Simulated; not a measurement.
zincblende-structured TiSe

Computed with an electronic-structure code (plane waves, PAW, 420 eV cutoff): PBE, scalar-relativistic, collinear spin, Γ-centred 10×10×10 mesh, 0.05 eV Gaussian smearing. The datasets are the program's generated set soft_2.

```xyz
2
Lattice="0.0000 2.9075 2.9075 2.9075 0.0000 2.9075 2.9075 2.9075 0.0000" Properties=species:S:1:pos:R:3 pbc="T T T"
Ti    0.0000    0.0000    0.0000
Se    1.4537    1.4537    1.4537
```

This is a trial structure; measured cells of the compound in the Crystallography Open Database are in space groups Pnma, P63/mmc.

Magnetic state: ferromagnetic, site spin moments Ti 1.04 μB.

Question: Which orbitals carry the states at the Fermi level, and how many states are there?

Answer: Within 0.1 eV of it: Ti 3d 97 % (shares among the projected shells). The density of states at the Fermi level is about 3.5 states/eV per cell, averaged over 0.3 eV.

Density of states (tetrahedra, averaged over 0.5 eV; states/eV per cell of 2 atoms; energy in eV from the Fermi level):

| E (eV) | DOS |
| --- | --- |
| -5.60 | 0.4 |
| -5.10 | 3.0 |
| -4.60 | 1.2 |
| -4.10 | 3.3 |
| -3.60 | 4.1 |
| -3.10 | 0.0 |
| -2.60 | 0.0 |
| -2.10 | 0.0 |
| -1.60 | 0.0 |
| -1.10 | 0.4 |
| -0.60 | 1.3 |
| -0.10 | 3.1 |
| 0.40 | 2.1 |
| 0.90 | 3.0 |
| 1.40 | 4.0 |
| 1.90 | 2.5 |
| 2.40 | 2.2 |
| 2.90 | 1.2 |
| 3.40 | 0.8 |
| 3.90 | 0.8 |
| 4.40 | 1.0 |
| 4.90 | 0.9 |

The run wasn't fully tested for a lower electronic state. Site moments are of spin, integrated over atomic spheres.

A run of the calculation behind this (2 atoms in its input, 2 SCF iterations) took 25 s of wall time on 2 threads of Arm Neoverse V2, with a peak memory of 0.43 GiB. Command: `dft run input.yaml --threads 2 --pin off --max-ram 2662MiB --backend cpu --events-out ev --progress --plain --runs-dir out`. The host was shared, and the program was a development build.
